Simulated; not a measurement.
# InMo3Se3: the cost of one run

Program: an electronic-structure code. Level of theory: DFT PBE, scalar-relativistic, plane waves, PAW. These are calculated values, not measurements.

The runs add the D3(BJ) dispersion term to the functional named.

## (1) Starting point

It takes space group P6_3/m (No. 176, hexagonal). The conventional cell has a = 9.208 Å, b = 9.208 Å, c = 4.513 Å, α = 90.00°, β = 90.00°, γ = 120.00°. In (site symmetry -6) has 9 Se at 3.32 to 3.63 Å as nearest neighbours. Mo (site symmetry m) is surrounded by 4 Se at 2.65 to 2.73 Å and 6 Mo at 2.66 to 2.73 Å. Around Se (site symmetry m) lie 4 Mo at 2.65 to 2.73 Å and 3 In at 3.32 to 3.63 Å.

Coordinates:

```cif
data_structure
_symmetry_space_group_name_H-M 'P6_3/m'
_symmetry_Int_Tables_number 176
_cell_length_a 9.2076
_cell_length_b 9.2076
_cell_length_c 4.5135
_cell_angle_alpha 90.000
_cell_angle_beta 90.000
_cell_angle_gamma 120.000
_cell_volume 331.39
loop_
_atom_site_label
_atom_site_type_symbol
_atom_site_symmetry_multiplicity
_atom_site_Wyckoff_symbol
_atom_site_fract_x
_atom_site_fract_y
_atom_site_fract_z
_atom_site_occupancy
In1 In 2 c 0.33333 0.66667 0.25000 1
Mo1 Mo 6 h 0.15722 0.98265 0.25000 1
Se1 Se 6 h 0.96572 0.65136 0.25000 1
```

## (2) Relaxing cell and atoms

Input file input.yaml:

```yaml
crystal:
  lattice:
    - [9.2076221903, 0.0, 0.0]
    - [-4.6038110952, 7.9740347253, 0.0]
    - [0.0, 0.0, 4.513454]
  atoms:
    - { symbol: In, position: [0.33333333, 0.66666667, 0.25] }
    - { symbol: In, position: [0.66666667, 0.33333333, 0.75] }
    - { symbol: Mo, position: [0.157225, 0.982652, 0.25] }
    - { symbol: Mo, position: [0.017348, 0.174573, 0.25] }
    - { symbol: Mo, position: [0.825427, 0.842775, 0.25] }
    - { symbol: Mo, position: [0.842775, 0.017348, 0.75] }
    - { symbol: Mo, position: [0.982652, 0.825427, 0.75] }
    - { symbol: Mo, position: [0.174573, 0.157225, 0.75] }
    - { symbol: Se, position: [0.965719, 0.65136, 0.25] }
    - { symbol: Se, position: [0.34864, 0.314359, 0.25] }
    - { symbol: Se, position: [0.685641, 0.034281, 0.25] }
    - { symbol: Se, position: [0.034281, 0.34864, 0.75] }
    - { symbol: Se, position: [0.65136, 0.685641, 0.75] }
    - { symbol: Se, position: [0.314359, 0.965719, 0.75] }
basis:
  ecutwfc: 420
  ecutrho_ratio: 4
kpoints:
  mp_grid: { grid: [4, 4, 8] }
hamiltonian:
  xc: pbe
  dispersion: d3bj
scf:
  occupations: { method: gaussian, width: 0.05 }
output:
  forces: true
  stress: true
  eigenvalues: true
relax:
  f_tol: 0.01
  max_steps: 60
  cell: { stress_tol: 0.04 }
```

Started as:

```console
> dft run input.yaml --threads 4 --pin off --max-ram 10240MiB --backend cpu --events-out ev --progress --plain --runs-dir out
```

What time and memory should one allow on 4 threads of Intel Xeon at 2.70GHz, shared host?

About 2.7 min, with a peak of 1.6 GiB.
